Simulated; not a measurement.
## From formation energies to a reaction energy: Zn3Cd2S5

Computed with an electronic-structure code, DFT PBE, scalar-relativistic, plane waves, PAW. All cells share a 420 eV cutoff and Γ-centred k meshes spaced at most about 0.3 Å⁻¹ (2π included). No spin polarisation.

Formation energies are uncorrected and refer to the elements' standard structures at the same level.

These are static total energies at zero pressure. The reference form of S is held partly by dispersion forces, which this level lacks.

A trial structure of Zn3Cd2S5 (reached from: Zn and Cd ordered on zinc blende sites; relaxed: space group I-4m2 (No. 119), a = 3.963 Å, c = 28.470 Å) has a formation energy of -0.741 eV/atom. At its composition the lowest mixture among the elements and 10 reference phases computed alike (others may be missing) consists of these:

```csv
phase,source,ΔE_f (eV/atom)
CdS (P6_3mc),COD,-0.660
ZnS (F-43m),COD,-0.822
```

**Question.** Write the balanced decomposition and find its energy per atom, per formula unit and per mole of formula units.

**Answer.** Balancing Zn, Cd and S gives Zn3Cd2S5 → 2 CdS + 3 ZnS. The left side holds 10 atoms, and the products take 4/10 (CdS) and 6/10 (ZnS) of them. The mixture therefore lies at 4/10 × (-0.660) + 6/10 × (-0.822) = -0.757 eV/atom. The reaction energy is -0.757 − (-0.741) = -0.016 eV/atom. Times 10 atoms that is -0.160 eV per Zn3Cd2S5, and times 96.485 it is -15 kJ per mole of Zn3Cd2S5. Decomposition is downhill, so the trial structure is unstable against this mixture. A margin this small is within the errors of the functional.
